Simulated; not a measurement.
**What DFT gives for Ca$_{7}$S$_{8}$**

```yaml
crystal:
  lattice:
    - [0.00000, 5.66475, 5.66475]
    - [5.66475, 0.00000, 5.66475]
    - [5.66475, 5.66475, 0.00000]
  atoms:
    - { symbol: Ca, position: [0.00000, 0.00000, 0.50000] }
    - { symbol: Ca, position: [0.00000, 0.50000, 0.00000] }
    - { symbol: Ca, position: [0.00000, 0.50000, 0.50000] }
    - { symbol: Ca, position: [0.50000, 0.00000, 0.00000] }
    - { symbol: Ca, position: [0.50000, 0.00000, 0.50000] }
    - { symbol: Ca, position: [0.50000, 0.50000, 0.00000] }
    - { symbol: Ca, position: [0.50000, 0.50000, 0.50000] }
    - { symbol: S, position: [0.25000, 0.25000, 0.25000] }
    - { symbol: S, position: [0.26058, 0.26058, 0.73942] }
    - { symbol: S, position: [0.26058, 0.73942, 0.26058] }
    - { symbol: S, position: [0.26058, 0.73942, 0.73942] }
    - { symbol: S, position: [0.73942, 0.26058, 0.26058] }
    - { symbol: S, position: [0.73942, 0.26058, 0.73942] }
    - { symbol: S, position: [0.73942, 0.73942, 0.26058] }
    - { symbol: S, position: [0.75000, 0.75000, 0.75000] }
```

Method: PBEsol, collinear spin; PAW, plane waves to 420 eV, 4×4×4 Γ-centred mesh, fermi-dirac occupations (width 0.1 eV), atoms fixed.

The state carries no moments; the state need not be the lowest.

Task: Describe some of the short contacts.

Result: Ca–S at 2.71 Å: least valence density 0.23 e/Å³ and ELF 0.18 there. Both are smooth PAW fields, read partly inside the augmentation spheres.

Task: Is the cell too large or too small?

Result: The pressure is -0.8 GPa (compression positive), so with the atoms held at these fractions the cell would first shrink.

Task: What is the formation energy?

Result: -1.85 eV an atom against the elements' usual phases (free molecules for gases, crystals otherwise, with no correction for O₂ or N₂), so it is bound against them; other compounds may still compete. Relaxing would lower it.

Task: Is there a gap?

Result: It is a metal, with about 8.1 states/eV a cell as the mean within 0.25 eV of the Fermi level, mostly S p (96 %).

Task: Which atom feels the largest force, and which way?

Result: The largest is on S13 (and as large on other atoms): 0.26 eV/Å, components (0.00, 0.26, 0.00). It makes 180° with the line to a nearest neighbour, Ca7 at 2.71 Å, pointing away from it.

Origin: a cell with a point defect, so it need not be a known compound.

It took 65 s on 2 threads of Arm Neoverse V1, on a shared host, peak memory 0.86 GiB, starting from a saved density. The time holds forces, stress, Bader, DOS, ELF.
